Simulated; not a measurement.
**Structure optimisation: chromium, diamond**

The calculation used an electronic-structure code, DFT, BLYP, plane waves (420 eV) with PAW, scalar-relativistic. (PAW data from PBE, frozen cores regenerated.)

k-point mesh 11×11×11, Fermi-Dirac smearing 0.05 eV, starting moments 1.50 ×2 μB. Cell and atoms relax.

Starting structure:

```
Cr
1.0
     0.00000    2.52977    2.52977
     2.52977    0.00000    2.52977
     2.52977    2.52977    0.00000
Cr
2
Direct
  0.12500 0.12500 0.12500
  0.87500 0.87500 0.87500
```

Problem. The pressure at the start is 6.9 GPa. By how much does the volume change?

Solution. From 16.19 to 17.29 Å³ per atom, 6.8 %. The final cell has a = 5.172 Å.

Problem. How much energy does the relaxation gain?

Solution. 22.5 meV per atom.

Path of the relaxation (the plane waves are chosen anew near the end, which can shift the energy a little):

```
step  E − E(final) (meV/atom)  V (Å³/atom)  P (GPa)  max force (eV/Å)
   0                    22.54       16.190     6.92             0.000
   1                     5.51       16.741     3.16             0.000
   2                     0.54       17.233     0.22             0.000
   3                     0.52       17.272     0.01             0.000
   4                     0.01       17.272     0.10             0.000
   5                     0.01       17.290     0.00             0.000
   6                     0.00       17.290     0.00             0.000
```

Problem. Which magnetic state does it end in?

Solution. non-magnetic.

Run time: the BLYP relaxation behind this (2 atoms in its input) needed 12 s of wall time on 2 threads of AMD EPYC 9R14 (Zen 4). The host was shared with other jobs. The program was a development build.
